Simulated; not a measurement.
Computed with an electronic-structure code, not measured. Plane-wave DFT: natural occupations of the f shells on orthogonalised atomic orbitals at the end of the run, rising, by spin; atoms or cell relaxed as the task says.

```
cell
1.0
     0.0000    0.0000    9.0638
     0.0000    9.0851    0.0000
    -9.0851    0.0000    0.0000
Ce Te
8 16
Direct
  0.2708 0.5000 0.2500
  0.2708 0.0000 0.2500
  0.2708 0.5000 0.7500
  0.2708 0.0000 0.7500
  0.7292 0.2500 0.0000
  0.7292 0.7500 0.0000
  0.7292 0.2500 0.5000
  0.7292 0.7500 0.5000
  0.6340 0.5000 0.2500
  0.6340 0.0000 0.2500
  0.6340 0.5000 0.7500
  0.6340 0.0000 0.7500
  0.3660 0.2500 0.0000
  0.3660 0.7500 0.0000
  0.3660 0.2500 0.5000
  0.3660 0.7500 0.5000
  0.0000 0.5000 0.5000
  0.0000 0.0000 0.5000
  0.0000 0.5000 0.0000
  0.0000 0.0000 0.0000
  0.0000 0.2500 0.2500
  0.0000 0.7500 0.2500
  0.0000 0.2500 0.7500
  0.0000 0.7500 0.7500
```

Starting moments (μB): Ce number 1 1.04, Ce number 2 1.04, Ce number 3 1.04, Ce number 4 1.04, Ce number 5 1.04, Ce number 6 1.04, Ce number 7 1.04, Ce number 8 1.04; others 0.

cell charge: 0 e
spin: collinear
scf start: searched state
lower state search: off
functional: PBE
wave cutoff: 420 eV
k mesh: 3, 3, 3
k shift: 0, 0, 0 mesh steps
gaussian smearing: 0.05 eV
task: single point

**Question.** How are the f shells occupied at the end?

**Answer.** 

```json
{"shell atom": "1", "shell element": "Ce", "shell spin": "up", "shell occupation 1 (e)": "0.03", "shell occupation 2 (e)": "0.04", "shell occupation 3 (e)": "0.04", "shell occupation 4 (e)": "0.05", "shell occupation 5 (e)": "0.06", "shell occupation 6 (e)": "0.06", "shell occupation 7 (e)": "0.83"}
{"shell atom": "1", "shell element": "Ce", "shell spin": "down", "shell occupation 1 (e)": "0.01", "shell occupation 2 (e)": "0.01", "shell occupation 3 (e)": "0.02", "shell occupation 4 (e)": "0.03", "shell occupation 5 (e)": "0.03", "shell occupation 6 (e)": "0.03", "shell occupation 7 (e)": "0.03"}
{"shell atom": "2", "shell element": "Ce", "shell spin": "up", "shell occupation 1 (e)": "0.03", "shell occupation 2 (e)": "0.04", "shell occupation 3 (e)": "0.04", "shell occupation 4 (e)": "0.05", "shell occupation 5 (e)": "0.06", "shell occupation 6 (e)": "0.06", "shell occupation 7 (e)": "0.83"}
{"shell atom": "2", "shell element": "Ce", "shell spin": "down", "shell occupation 1 (e)": "0.01", "shell occupation 2 (e)": "0.01", "shell occupation 3 (e)": "0.02", "shell occupation 4 (e)": "0.03", "shell occupation 5 (e)": "0.03", "shell occupation 6 (e)": "0.03", "shell occupation 7 (e)": "0.03"}
{"shell atom": "3", "shell element": "Ce", "shell spin": "up", "shell occupation 1 (e)": "0.03", "shell occupation 2 (e)": "0.04", "shell occupation 3 (e)": "0.04", "shell occupation 4 (e)": "0.05", "shell occupation 5 (e)": "0.06", "shell occupation 6 (e)": "0.06", "shell occupation 7 (e)": "0.83"}
{"shell atom": "3", "shell element": "Ce", "shell spin": "down", "shell occupation 1 (e)": "0.01", "shell occupation 2 (e)": "0.01", "shell occupation 3 (e)": "0.02", "shell occupation 4 (e)": "0.03", "shell occupation 5 (e)": "0.03", "shell occupation 6 (e)": "0.03", "shell occupation 7 (e)": "0.03"}
{"shell atom": "4", "shell element": "Ce", "shell spin": "up", "shell occupation 1 (e)": "0.03", "shell occupation 2 (e)": "0.04", "shell occupation 3 (e)": "0.04", "shell occupation 4 (e)": "0.05", "shell occupation 5 (e)": "0.06", "shell occupation 6 (e)": "0.06", "shell occupation 7 (e)": "0.83"}
{"shell atom": "4", "shell element": "Ce", "shell spin": "down", "shell occupation 1 (e)": "0.01", "shell occupation 2 (e)": "0.01", "shell occupation 3 (e)": "0.02", "shell occupation 4 (e)": "0.03", "shell occupation 5 (e)": "0.03", "shell occupation 6 (e)": "0.03", "shell occupation 7 (e)": "0.03"}
{"shell atom": "5", "shell element": "Ce", "shell spin": "up", "shell occupation 1 (e)": "0.03", "shell occupation 2 (e)": "0.04", "shell occupation 3 (e)": "0.04", "shell occupation 4 (e)": "0.05", "shell occupation 5 (e)": "0.06", "shell occupation 6 (e)": "0.06", "shell occupation 7 (e)": "0.83"}
{"shell atom": "5", "shell element": "Ce", "shell spin": "down", "shell occupation 1 (e)": "0.01", "shell occupation 2 (e)": "0.01", "shell occupation 3 (e)": "0.02", "shell occupation 4 (e)": "0.03", "shell occupation 5 (e)": "0.03", "shell occupation 6 (e)": "0.03", "shell occupation 7 (e)": "0.03"}
{"shell atom": "6", "shell element": "Ce", "shell spin": "up", "shell occupation 1 (e)": "0.03", "shell occupation 2 (e)": "0.04", "shell occupation 3 (e)": "0.04", "shell occupation 4 (e)": "0.05", "shell occupation 5 (e)": "0.06", "shell occupation 6 (e)": "0.06", "shell occupation 7 (e)": "0.83"}
{"shell atom": "6", "shell element": "Ce", "shell spin": "down", "shell occupation 1 (e)": "0.01", "shell occupation 2 (e)": "0.01", "shell occupation 3 (e)": "0.02", "shell occupation 4 (e)": "0.03", "shell occupation 5 (e)": "0.03", "shell occupation 6 (e)": "0.03", "shell occupation 7 (e)": "0.03"}
{"shell atom": "7", "shell element": "Ce", "shell spin": "up", "shell occupation 1 (e)": "0.03", "shell occupation 2 (e)": "0.04", "shell occupation 3 (e)": "0.04", "shell occupation 4 (e)": "0.05", "shell occupation 5 (e)": "0.06", "shell occupation 6 (e)": "0.06", "shell occupation 7 (e)": "0.83"}
{"shell atom": "7", "shell element": "Ce", "shell spin": "down", "shell occupation 1 (e)": "0.01", "shell occupation 2 (e)": "0.01", "shell occupation 3 (e)": "0.02", "shell occupation 4 (e)": "0.03", "shell occupation 5 (e)": "0.03", "shell occupation 6 (e)": "0.03", "shell occupation 7 (e)": "0.03"}
{"shell atom": "8", "shell element": "Ce", "shell spin": "up", "shell occupation 1 (e)": "0.03", "shell occupation 2 (e)": "0.04", "shell occupation 3 (e)": "0.04", "shell occupation 4 (e)": "0.05", "shell occupation 5 (e)": "0.06", "shell occupation 6 (e)": "0.06", "shell occupation 7 (e)": "0.83"}
{"shell atom": "8", "shell element": "Ce", "shell spin": "down", "shell occupation 1 (e)": "0.01", "shell occupation 2 (e)": "0.01", "shell occupation 3 (e)": "0.02", "shell occupation 4 (e)": "0.03", "shell occupation 5 (e)": "0.03", "shell occupation 6 (e)": "0.03", "shell occupation 7 (e)": "0.03"}
```

Caveats: 4f shell without a U, which puts 4f levels too near the Fermi level; occupations loosely converged; open f or d shells may hold a state above the lowest; state may not be the lowest; a known weakness of the program can leave open 4f or 5f shells on a higher state.

Wall times: PBE cell relaxation (2 runs, 6 atoms), 18 to 20 s each; PBE single point (24 atoms), 4.4 min. They ran on 8 threads of Arm Neoverse V1. Launch command: `dft run input.yaml --threads 8 --pin off --max-ram 14336MiB --backend cpu --events-out ev --progress --plain --runs-dir out`. This isn't a like-for-like benchmark. The hosts were shared with other jobs. The program was a development build.
